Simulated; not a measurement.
OsRu: from a trial structure to a relaxed crystal

The calculation used DFT PBE, scalar-relativistic, plane waves, PAW. Cutoff 420 eV, Γ-centred k mesh, Gaussian smearing, no spin polarisation in the final step.

The start puts OsRu on the caesium chloride structure type (Pm-3m, No. 221), with Os in place of Cs, Ru in place of Cl, at a guessed volume.

```xyz
2
Lattice="3.0399 0.0000 0.0000 0.0000 3.0399 0.0000 0.0000 0.0000 3.0399" Properties=species:S:1:pos:R:3 pbc="T T T"
Ru    1.5200    1.5200    1.5200
Os    0.0000    0.0000    0.0000
```

Cell and atoms relax at zero pressure; the relaxation can't lower the symmetry of the start. After a coarse first stage the cell is made exact in the group found at 0.06 Å.

Energies over the elements count from the elements' standard structures at the same level, with no empirical corrections.

(1) Which crystal results?

(2) What are its volume, energy, density and gap?

Results:

(1) It keeps Pm-3m (No. 221). The result has the caesium chloride structure. Conventional cell: a = 3.071 Å. Around Ru lie 8 Os at 2.66 Å and 6 Ru at 3.07 Å; around Os lie 8 Ru at 2.66 Å and 6 Os at 3.07 Å.

```
Ru Os
1.0
     3.07087    0.00000    0.00000
     0.00000    3.07087    0.00000
     0.00000    0.00000    3.07087
Ru Os
1 1
Cartesian
  1.5354 1.5354 1.5354
  0.0000 0.0000 0.0000
```

(2) The volume per atom is 14.48 Å³, the density is 16.70 g/cm³ and the energy over the elements is 0.75 eV/atom. The gap on the 18×18×18 mesh is 0 eV (a metal).

The final run used a 18×18×18 mesh on its 2-atom cell and 0.10 eV smearing. The k mesh leaves about 4 meV/atom of noise in metals. Spin–orbit coupling is left out. Symmetry constrained the relaxation, so the result can be a saddle point. The steps took roughly 18 core-seconds in all.

Cost: 3 runs of about 0.3 core-minutes in all, on Intel Xeon 6975P-C (Granite Rapids) (shared hosts).